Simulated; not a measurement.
Charge transition levels of Te started on an O site in α-quartz SiO2

Supercell of 72 atoms (a = 9.902 Å, b = 9.902 Å, c = 10.886 Å, α = 90.00°, β = 90.00°, γ = 120.00°), the single k point (¼, ¼, ¼) without its symmetry partners, the program with PAW and plane waves, without spin–orbit coupling. Each charge state was relaxed with PBEsol; other functionals are single points on PBEsol atoms unless said otherwise; where several starts ran, each row takes the lowest. The valence top and gap of the host come from its small cell on a dense mesh, with the band extrema sought between the mesh points, lined up by the mean potential. Energies hold the monopole and alignment terms (assumed dielectric constant 4.5) and put the Fermi level at the host's valence top.

PBEsol (host gap 5.72 eV):

```
charge  energy less that of q = +1 (eV)  moment (μB)  nearest atoms to the placed atom or the middle of the vacant sites (Å)
    +1                            0.000          1.0                                        Si 2.45, Si 2.47, O 2.94, O 3.01
     0                            1.903  0 (no spin)                                        Si 2.38, Si 2.39, O 3.00, O 3.05
    −1                            8.233          1.0                                        Si 2.36, Si 2.63, O 2.94, O 2.96
```

Question: Where do the PBEsol transition levels lie? A level (q/q′) is [E(q′) − E(q)]/(q − q′).

Answer: Among the charges computed, from the valence top: (+1/0) at 1.90 eV; (0/−1) at 6.33 eV, above the gap.

HSE06 (atoms relaxed with HSE06) (host gap 7.67 eV):

| charge | energy less that of q = +1 (eV) | moment (μB) | nearest atoms to the placed atom or the middle of the vacant sites (Å) |
| --- | --- | --- | --- |
| +1 | 0.000 | 1.0 | Si 2.45, Si 2.47, O 2.98, O 3.02 |
| 0 | 3.039 | 0 (no spin) | Si 2.37, Si 2.39, O 3.04, O 3.05 |
| −1 | 10.881 | 1.0 | Si 2.34, Si 2.62, O 2.96, O 2.96 |

Question: Where do the HSE06 (atoms relaxed with HSE06) transition levels lie? A level (q/q′) is [E(q′) − E(q)]/(q − q′).

Answer: Among the charges computed, from the valence top: (+1/0) at 3.04 eV; (0/−1) at 7.84 eV, above the gap.

A level within a few tenths of an eV of an edge may be shallow, or near the edge only because that functional's gap is too small. A cell of this size at one k point can't place a shallow carrier.

Semilocal functionals tend to spread a hole or an electron that a hybrid traps.

Each state relaxed from few starts and may have missed a lower structure; the structure can change with the charge, also beyond the atoms listed.

The alignment term reaches 0.37 eV here, and the levels are uncertain by a good part of that.

A level outside the gap means that one of its two charge states isn't stable for a Fermi level in the gap, in this cell.

Te on the O site acts as a deep donor, with its (+1/0) level in the lower half of the gap in both functionals. Te is isovalent with O and can bridge two Si atoms, but its 5p lone pair is less tightly bound than the O 2p states that form the valence top, so the hole probably sits largely on Te. The hybrid puts this level further above the valence top, probably because it lowers the O 2p band edge more than the Te state.

On ionisation both Si–Te contacts lengthen and the nearest O atoms move slightly closer, which suggests electrostatic attraction between the positive centre and lattice oxygen. In the negative state one Si–Te contact stretches to 2.62 Å in HSE06 while the other stays short, as partial filling of a Si–Te antibonding orbital would do. Even so, the HSE06 (0/−1) level is too close to the conduction edge to settle whether Te traps an electron. Whether the donor can release a second electron remains open, since the +2 state wasn't computed.

Timing: 17 of the runs behind this (inputs of 2 to 72 atoms) took 2.1 s to 23 min of wall time each (median 27 s), on 2 to 8 threads of Arm Neoverse V2 (where recorded), plus one NVIDIA GB200 or GB300 GPU for 12 of the runs. Of these: PBEsol single point (5 runs, 2 to 72 atoms), 2.1 to 27 s each on 7 to 8 threads, plus one NVIDIA GB300 GPU for 3 of the runs; PBEsol relaxation (2 runs, 72 atoms), 20 to 41 s each on one NVIDIA GB300 GPU, with 8 threads; HSE06 relaxation (5 runs, 72 atoms), 23 s to 4.6 min each on 7 to 8 threads, plus one NVIDIA GB200 or GB300 GPU for 4 of the runs; HSE06 single point (4 runs, 2 to 9 atoms), 3.9 s to 23 min each on 2 to 8 threads, plus one NVIDIA GB300 GPU for 2 of the runs. Each time covers all that its run computed. Some machines were shared, so the times are rough. The program was a development build.
